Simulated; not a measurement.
## Energy ranking of TaGeMo3 structures

Computed with DFT PBE, scalar-relativistic, plane waves, PAW. All cells share a 420 eV cutoff and Γ-centred k meshes spaced at most about 0.3 Å⁻¹ (about 0.25 or finer for metals, 2π included). Cells run with spin keep no moment; the others have no spin polarisation.

Formation energies are uncorrected and refer to the elements' standard structures at the same level.

These are static total energies at zero pressure. Larger cells and other orderings weren't all tried, so the list isn't exhaustive. Spin–orbit coupling, which can matter for Ta, is left out.

Invented guesses were relaxed alike, and ends that match in structure were merged. ΔE counts from the first row. Coordination counts Mo or Ta atoms around Ge (for each partner element, those within 1.25 times its shortest distance or 1.15 times the sum of covalent radii, where it is the nearest in units of that sum or under 1.3; a plus sign parts groups by distance over the sum of covalent radii; the shortest distance is added where it exceeds 1.18 times the sum of covalent radii). The ends were matched against large subsets of the Crystallography Open Database and the Materials Project, so a missing match doesn't prove that a structure is unreported.

| # | reached from | type and space group | atoms | Å³/atom | coordination | ΔE (meV/atom) | gap on mesh (eV) | in databases |
| --- | --- | --- | --- | --- | --- | --- | --- | --- |
| 1 | GaFe3As type (P-6m2) | P-6m2 (No. 187) | 5 | 18.0 | Ge 8+6 | 0 | 0.00 | no match |
| 2 | random cell | antiperovskite, Pm-3m (No. 221) | 5 | 19.0 | Ge 6 | 689 | 0.00 | no match |
| 3 | Ce3SnN type (Pm-3m) | antiperovskite, Pm-3m (No. 221) | 5 | 21.8 | Ge 12 from 3.4 Å | 1364 | 0.00 | no match |

The lowest: Space group P-6m2 (No. 187), hexagonal, a = 4.476 Å, c = 5.189 Å. Around Ta lie 3 Mo at 2.58 Å and 6 Mo at 2.93 Å; Ge is surrounded by 2 Mo at 2.59 Å, 6 Mo at 2.86 Å and 6 Ta at 3.66 Å; Mo on a site of symmetry 3m has 1 Mo at 2.43 Å, 1 Mo at 2.76 Å, 3 Ge at 2.86 Å, 3 Ta at 2.93 Å and 3 Mo at 2.93 Å; around Mo on a site of symmetry -6m2 lie 3 Ta at 2.58 Å, 2 Ge at 2.59 Å and 6 Mo at 2.93 Å. Its energy over the elements is +0.54 eV/atom. A positive value: parting into the elements would lower its energy. An observed structure of this formula, if there is one, may be missing.

```cif
data_structure
_symmetry_space_group_name_H-M 'P 1'
_symmetry_Int_Tables_number 1
_cell_length_a 4.4758
_cell_length_b 4.4758
_cell_length_c 5.1886
_cell_angle_alpha 90.000
_cell_angle_beta 90.000
_cell_angle_gamma 120.000
_cell_volume 90.02
loop_
_atom_site_label
_atom_site_type_symbol
_atom_site_fract_x
_atom_site_fract_y
_atom_site_fract_z
_atom_site_occupancy
Ta1 Ta 0.00000 0.00000 0.00000 1
Ge1 Ge 0.66667 0.33333 0.50000 1
Mo1 Mo 0.33333 0.66667 0.26594 1
Mo2 Mo 0.33333 0.66667 0.73406 1
Mo3 Mo 0.66667 0.33333 0.00000 1
```

The second: Space group Pm-3m (No. 221), cubic, a = 4.560 Å. Around Ta lie 12 Mo at 3.22 Å; Ge has 6 Mo at 2.28 Å; around Mo lie 2 Ge at 2.28 Å, 4 Ta at 3.22 Å and 8 Mo at 3.22 Å. Counting Mo or Ta atoms around Ge, the first has Ge 8+6 and the second has Ge 6. Cells relaxed within their symmetry can be saddle points. Some types were kept out of the candidates beforehand, so the set may lack a known form.
